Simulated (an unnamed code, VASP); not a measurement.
# WS2 (2H-WS2 monolayer) in two plane-wave programs

Aim: how closely do two programs agree when they are given the same cell, functional and k mesh? Of the first pair: The structure shown is the start of the unnamed-code relaxation below; VASP solves that cell, so the two are compared at the walk's first step.

Main program and level: unnamed code; plane waves, with VASP 6.6.1 beside it; LDA.

**1. Starting point**

The cell holds 3 atoms: 2 S and 1 W. Cell: a = 3.180 Å, b = 3.180 Å, c = 30.751 Å, α = 90.0°, β = 90.0°, γ = 120.0°. Vacuum lies along c. The height across the vacuum is the one that the program set for its solve, not the one typed.

**2. The unnamed code: relaxation, LDA**

The unnamed code runs on its default PAW (the set named soft_2) files.

The two programs are compared at the cell with which this relaxation starts, whose forces are those of its first step.

File input.yaml:

```yaml
crystal:
  lattice:
    - [3.18, 0.0, 0.0]
    - [-1.59, 2.753960784, 0.0]
    - [0.0, 0.0, 21.4756202324]
  atoms:
    - { symbol: S, position: [0.3333333333, 0.6666666667, 0.4190798637] }
    - { symbol: W, position: [0.0, 0.0, 0.5] }
    - { symbol: S, position: [0.3333333333, 0.6666666667, 0.5809201363] }
  periodic: [true, true, false]
kpoints:
  mp_grid: { grid: [12, 12, 1] }
hamiltonian:
  xc: lda
scf:
  occupations: { method: fermi_dirac, width: 0.05 }
  convergence: { dr2_threshold: 1.0e-09 }
relax:
  f_tol: 0.004
  max_steps: 90
  cell: {}
output:
  write_potential: true
  write_density: true
  volumetric_format: npy
```

Launch:

```sh
$ dft run input.yaml --threads 2 --pin off --max-ram 3072MiB --backend cpu --events-out ev --progress --plain --runs-dir out
```

Numbers of over 12 decimals in the logs are rounded to 6 here.

The log of the run:

```text
Warning: crystal.periodic: the lattice vector that does not repeat stood 0.000° off the slab's normal, 21.476 Å along it as the deck builds it. The run solves the slab on a vector along the normal, 30.751 Å long, with every atom where it was (on the deck's vector they left 18.00 Å outside them, and the widest stretch free of ions among them is 1.74 Å). A fractional position that the run reports is one of the run's ce [...]
Warning: relax.cell: scf.convergence.dr2_threshold = 1e-9 eV is looser than the 1.65205205746e-10 eV advised for a relaxation that steers and ends on the stress (1e-10 eV for each atom of the cell: 3, times the square of relax.cell.stress_2d_tol = 0.05 N/m over 13.5 Å (the atoms' height at the walk's start and 5 Å past either face), 3.710e-2 GPa, over a crystal's default 0.05). What an SCF threshold leaves in a stress goes as its square root, and in the free energy as the threshold itself, and one threshold admits the most on a small cell: [figures from the program's tests cut] Set scf.convergence.dr2_threshold to 1.65205205746e-10 eV or tighter. [rest of the remark cut]
crystal.periodic: the lattice vector that does not repeat stood 0.000° off the slab's normal, 21.476 Å along it as the deck builds it. The run solves the slab on a vector along the normal, 30.751 Å long, with every atom where it was (on the deck's vector they left 18.00 Å outside them, and the widest stretch free of ions among them is 1.74 Å). A fractional position that the run reports is one of the run's cell, which [...]
Engine: dft, x86_64-unknown-linux-gnu
Pseudopotentials: kind: paw
Pseudopotential: S, paw, valence charge 6, recommended cutoff 420 eV (normal), S.paw
Pseudopotential: W, paw, valence charge 14, recommended cutoff 420 eV (normal), W.paw
Functional definition: SPW92
  exchange = slater_x
  correlation = pw_c
Crystal: 3 atoms, lattice volume = 269.307 Å³
Basis set: ecut = 420 eV, 5287 PW (Γ)
Bands: 17, of which v1, the nominal top of the filled ones, is band 13 counted from 1 (12 counted from 0)
Symmetry: 12 space group operations
Space group: P-6m2 (ITA 187), of the structure as read, at distance tolerance 6.5e-5 Å
k-points: 19 of 144 (time reversal used)
Non-local potential: S, projectors of the file, l = 0: 2, l = 1: 2, l = 2: 2
Non-local potential: W, projectors of the file, l = 0: 3, l = 1: 2, l = 2: 2, l = 3: 1
[...]
SCF iter   4: F=—  HF=-11871.583712 eV  |F-HF|=—  |Δ(HF+E_count)|=   3.16e-7  Δρ=2.21e-5  dr2=1.40e-6  ethr=5.75e-8  ⟨swp⟩=3.3  Hψ=601  notcnv=0
SCF iter   5: F=—  HF=-11871.583708 eV  |F-HF|=—  |Δ(HF+E_count)|=   3.73e-6  Δρ=3.45e-6  dr2=3.22e-8  ethr=5.38e-9  ⟨swp⟩=3.1  Hψ=650  notcnv=0
SCF iter   6: F=—  HF=-11871.583708 eV  |F-HF|=—  |Δ(HF+E_count)|=   1.20e-8  Δρ=7.62e-7  dr2=5.30e-9  ethr=1.24e-10  ⟨swp⟩=3.3  Hψ=675  notcnv=0
SCF iter   7: F=-11871.583708 eV  HF=-11871.583708 eV  |F-HF|=1.82e-11  |Δ(HF+E_count)|=  2.71e-10  Δρ=9.77e-8  dr2=9.18e-11  ethr=3.85e-12  ⟨swp⟩=13.6  Hψ=2879  notcnv=0
SCF 4 converged in 7 iterations: F = -11871.583708 eV  dr2 = 9.18e-11
relax step   4: F+E_penalty+E_count = -11871.58370791 eV  Δ(F+E_penalty+E_count) = -6.742e-4 eV  max|allowed force component| = 4.173e-3 eV/Å  Δτ_max = 0.0040 Å  P = -0.028 N/m  Ω = 260.179 Å³  energy of the carried Pulay correction = +2.397e-4 eV  fix = [c, alpha, beta]  reactions: c -0.000 N/m  (7 SCF iters, accepted)
[...]
relax step   5: F+E_penalty+E_count = -11871.58371098 eV  Δ(F+E_penalty+E_count) = -3.065e-6 eV  max|allowed force component| = 1.470e-3 eV/Å  Δτ_max = 0.0002 Å  P = +0.004 N/m  Ω = 260.127 Å³  energy of the carried Pulay correction = +2.411e-4 eV  fix = [c, alpha, beta]  reactions: c +0.000 N/m  (5 SCF iters, accepted)
[...]
relax step   6: F+E_penalty+E_count = -11871.58344075 eV  Δ(F+E_penalty+E_count) = +2.702e-4 eV  max|allowed force component| = 1.588e-3 eV/Å  Δτ_max = 0.0000 Å  P = +0.005 N/m  Ω = 260.127 Å³  fix = [c, alpha, beta]  reactions: c +0.000 N/m  stress off target by 4.99e-3 N/m on what of the cell is left free  SCF on the basis re-selected at this cell (its energy is not comparable with the rows above)  (4 SCF iters)
basis re-selected at this cell: Δ(F+E_penalty+E_count) = +2.702e-4 eV, ΔP = +0.001 N/m vs the last step (what re-selecting the basis moved, of the pressure what is left beyond the Pulay correction that the steps carried, after the strain that the cell walked since its last selection, with what the two solves' SCF thresholds leave and, on support functions, any second-order correction that the steps lacked; it is no m [...]
WARN: The output density's exchange-correlation potential varies sharply where the density is thin. Do not read a vacuum level from v_tot or v_xc, or from such a field of the output density. On a cell that repeats whose density bears no net charge and no dipole along the vacuum's axis use v_es (v_loc + v_h of the components); under efield.dipole_correction with no amplitude use v_es + v_field, which holds any externa [...]
SCF converged after 4 iterations
Free energy (F): -11871.583441 eV
Harris-Foulkes:  -11871.583441 eV  (|F-HF|=4.13e-10)
Internal energy: -11871.583441 eV  (E = F + TS)
E sigma→0 (E₀):  -11871.583441 eV
Fermi energy:    -4.973485 eV
--- Per-component energies (eV) ---
  E_band       = -628.351041
  E_kinetic    = 669.990051
  E_local      = -46852.558269  (includes V_loc(G=0)·N_el)
  E_nonlocal   = 65.257316
  E_hartree    = 23023.698391
  E_xc         = -459.455212
  E_vxc        = -416.838639  (∫ρ·V_xc dr)
  E_paw        = -9447.480042  (= ΣΔE_a)
  E_vpaw       = -141.600581  (= ΣTr[D̂ρ^β])
  E_aug_tail   = -0.000067  (compensation charges beyond the density's cutoff)
  E_ewald      = 21128.374844
  E_core_change = 0.589548  (= ΣΔE_core)
  E_smearing   = -0.000000  (= −TS)
  E_closure    = 0.000000  (closes the sum)
  Σ components = -11871.583441   (vs F -11871.583441, Δ=0.00e0)
--- Forces (eV/Å), atoms counted from 1 ---
  atom   1  S     -0.00000000     0.00000000    -0.00158850
  atom   2  W      0.00000000    -0.00000000     0.00000000
  atom   3  S     -0.00000000     0.00000000     0.00158850
  max |Σ_I F_I| component: 9.25e-18 eV/Å
--- 2D stress c σ (N/m, compression-positive) ---
        0.004987       0.000000      -0.000000
        0.000000       0.004987      -0.000000
       -0.000000      -0.000000       0.000000
  P = ½ c Tr σ = 0.0050 N/m
--- Band table (eV; the first three rows and the last of 19) ---
  k-point 0: bands = [... 9 lower, -8.1464, -7.5030, -7.5030, -6.1014, -2.8917, -2.8917, -2.6974, -2.6974]
  k-point 1: bands = [... 9 lower, -8.5479, -7.6963, -7.3078, -6.1434, -3.0346, -3.0097, -2.8127, -2.6630]
  k-point 2: bands = [... 9 lower, -8.3495, -8.1443, -7.2978, -6.3759, -3.5340, -3.0608, -3.0161, -2.1431]
  k-point 18: bands = [... 9 lower, -9.8079, -9.2482, -8.3237, -5.9454, -3.9587, -2.6493, -1.7056, -0.0568]
--- Relaxed structure (5 steps of the walk, 5 accepted, 1 SCFs on fresh bases) ---
  F+E_penalty+E_count = -11871.58344075 eV   max|allowed force component| = 1.588e-3 eV/Å   (the final SCF, on the basis selected at the relaxed cell)
  cell:  # Å, volume = 260.1267 Å³
    - [3.125330, 0, 0]
    - [-1.562665, 2.706615, 0]
    - [0, 0, 30.751240]
  atoms:
    - { symbol: S, position: [0.333333, 0.666667, 0.298438] }
    - { symbol: W, position: [-2.4671622769088833e-17, 1.6447748509494768e-17, 0.349183] }
    - { symbol: S, position: [0.333333, 0.666667, 0.399928] }
```

Elapsed: 34 s, on 2 threads of Intel Xeon Platinum 8488C (Sapphire Rapids), shared host.

**3. VASP: single point, LDA, start cell, pair 1**

The same cell, functional (in two slightly different forms), mesh and smearing now go to VASP, with its own data sets.

Lines of VASP's logs that name or quote its potential files are left out.

File INCAR:

```
SYSTEM = WS2
PREC = Accurate
ENCUT = 520
EDIFF = 1E-06
NELM = 120
ISMEAR = -1
SIGMA = 0.05
LREAL = .FALSE.
ALGO = Normal
GGA = PW92
NBANDS = 15
LASPH = .TRUE.
LORBIT = 11
LWAVE = .FALSE.
LCHARG = .FALSE.
ISIF = 2
LDIPOL = .TRUE.
IDIPOL = 3
DIPOL = 0.5 0.5 0.349
LVHAR = .TRUE.
GGA_COMPAT = .FALSE.
EFERMI = MIDGAP
NELMDL = -8
```

File POSCAR:

```
WS2
1.0
    3.1800000000      0.0000000000      0.0000000000
   -1.5900000000      2.7539610000      0.0000000000
    0.0000000000      0.0000000000     30.7512400000
S W
2 1
Direct
    0.3333333333      0.6666666667      0.2926711248
    0.3333333333      0.6666666667      0.4056948598
    0.0000000000      0.0000000000      0.3491829923
```

File KPOINTS:

```
Automatic mesh
0
Gamma
12 12 1
0 0 0
```

The projector-augmented-wave data sets are S and W (LDA family, release 64).

Launch:

```sh
$ mpirun -np 1 vasp_std
```

The log of the run:

```text
[banner, memory and clock lines left out]
running    1 mpi-ranks, on    1 nodes
 distrk:  each k-point on    1 cores,    1 groups
 distr:  one band on    1 cores,    1 groups

 POSCAR found type information on POSCAR S W
 POSCAR found :  2 types and       3 ions
|                                                                             |
|               ----> ADVICE to this user running VASP <----                  |
|                                                                             |
|     You enforced a specific xc type in the INCAR file but a different       |
|     [... a line on the potential file left out ...]
|     I HOPE YOU KNOW WHAT YOU ARE DOING!                                     |
|                                                                             |

 LDA part: xc-table for (Slater(with rela. corr.)+PW92), standard interpolation
 POSCAR, INCAR and KPOINTS ok, starting setup
 FFT: planning ... GRIDC
 FFT: planning ... GRID_SOFT
 FFT: planning ... GRID
 WAVECAR not read
 entering main loop
       N       E                     dE             d eps       ncg     rms          rms(c)
DAV:   1     0.130364281037E+03    0.13036E+03   -0.56568E+03   570   0.842E+02
DAV:   2    -0.894186017268E+01   -0.13931E+03   -0.12991E+03  1017   0.153E+02
DAV:   3    -0.267832858826E+02   -0.17841E+02   -0.17694E+02   802   0.692E+01
DAV:   4    -0.271609918333E+02   -0.37771E+00   -0.37494E+00   767   0.128E+01
DAV:   5    -0.271705837908E+02   -0.95920E-02   -0.95892E-02   788   0.200E+00
DAV:   6    -0.271709855403E+02   -0.40175E-03   -0.40173E-03   828   0.410E-01
DAV:   7    -0.271710001772E+02   -0.14637E-04   -0.14637E-04   810   0.729E-02
DAV:   8    -0.271710009343E+02   -0.75711E-06   -0.75701E-06   735   0.159E-02    0.221E+01
DAV:   9    -0.259407877575E+02    0.12302E+01   -0.42749E+00   829   0.149E+01    0.918E+00
DAV:  10    -0.258371087391E+02    0.10368E+00   -0.30886E+00   775   0.134E+01    0.609E+00
DAV:  11    -0.255030222003E+02    0.33409E+00   -0.48298E-01   719   0.602E+00    0.899E-01
DAV:  12    -0.255066582560E+02   -0.36361E-02   -0.71298E-02   759   0.178E+00    0.306E-01
DAV:  13    -0.255042645180E+02    0.23937E-02   -0.49416E-03   801   0.550E-01    0.172E-01
DAV:  14    -0.255041398127E+02    0.12471E-03   -0.97447E-04   724   0.219E-01    0.891E-02
[...]
DAV:  19    -0.255049077785E+02   -0.15975E-03   -0.15376E-05   654   0.129E-02    0.288E-03
DAV:  20    -0.255049556744E+02   -0.47896E-04   -0.14057E-06   685   0.397E-03    0.236E-03
DAV:  21    -0.255049780483E+02   -0.22374E-04   -0.12896E-06   544   0.395E-03    0.638E-04
DAV:  22    -0.255049856402E+02   -0.75919E-05   -0.22067E-07   551   0.188E-03    0.572E-04
DAV:  23    -0.255049905488E+02   -0.49086E-05   -0.15920E-07   565   0.121E-03    0.334E-04
DAV:  24    -0.255049929154E+02   -0.23666E-05   -0.66647E-08   537   0.783E-04    0.157E-04
DAV:  25    -0.255049940366E+02   -0.11212E-05   -0.19295E-08   558   0.599E-04    0.267E-04
DAV:  26    -0.255049945524E+02   -0.51584E-06   -0.72614E-09   530   0.316E-04
   1 F= -.25504995E+02 E0= -.25504995E+02  d E =-.883214E-07
```

(Part 1 of 2 ends here.)

[Lines on the potential files, build, host, timing and source positions are cut from VASP's logs without a mark.]

[Logs are printed without paths, hosts, clocks, repeated set-up lines and the standing remarks that a program may print on its own settings, such as how far it seeks lower states.]

[Hosts, paths, dates, database ids (printed as entryN), source tags and the programs' standing remarks are cut or masked in the printed files.]

[VASP runs that did not converge can be left out without a line of their own.]
